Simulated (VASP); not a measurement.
**WBr6: single point with r2SCAN**

WBr6:

```xyz
7
Lattice="3.2841 5.6882 0.0000 -3.2841 5.6882 0.0000 -3.2841 1.8961 5.9782" Properties=species:S:1:pos:R:3 pbc="T T T"
W     0.0000    0.0000    0.0000
Br   -2.3047    7.4439    1.4195
Br    1.2740    5.6586    1.4195
Br   -2.2534    3.9622    1.4195
Br   -0.9794    5.8287    4.5587
Br   -4.5581    7.6139    4.5587
Br   -1.0307    9.3103    4.5587
```

The cell was built by a generator and needn't be a form met in nature.

```yaml
Program: VASP 6.6.1
Task: single point
Functional: r2SCAN
Potentials_or_basis: VASP PAW PBE potentials, release 64 (W_sv, Br)
Cutoff: 520 eV
k_mesh: 4 × 4 × 4
Occupations: gaussian, width 0.0194 eV
Spin: no spin polarisation
```

The pressure is 0.0 GPa. The largest force is 0.009 eV/Å and the band gap on the k mesh is 1.17 eV, direct.

Forces in eV/Å, atoms in the order of the input:
```
W    0.000  0.000  0.000
Br   0.004  0.006  0.005
Br  -0.007  0.000  0.005
Br   0.004 -0.006  0.005
Br  -0.004 -0.006 -0.005
Br   0.007  0.000 -0.005
Br  -0.004  0.006 -0.005
```

Levels at points of the mesh, in eV from the valence-band top:
```csv
k point,band 26,band 27,band 28,band 29,band 30,band 31
"(0.00, 0.00, 0.00)",-0.09,-0.09,0.00,1.17,1.53,1.53
"(0.50, 0.00, 0.00)",-0.26,-0.22,-0.14,1.21,1.46,1.88
"(0.00, 0.50, 0.00)",-0.33,-0.26,-0.02,1.26,1.56,1.92
"(0.00, 0.00, 0.50)",-0.23,-0.22,-0.22,1.48,1.67,1.67
```

Wall time 11 min on 1 thread of AMD EPYC 7R43 64-Core Processor (Zen 3), on a shared host, peak memory 0.38 GiB.

Caveat: the PAW data sets were made with another functional, which shifts forces and pressure a little; spin-orbit coupling is left out, which moves the levels of the heavy elements. A k mesh can miss the band edges.
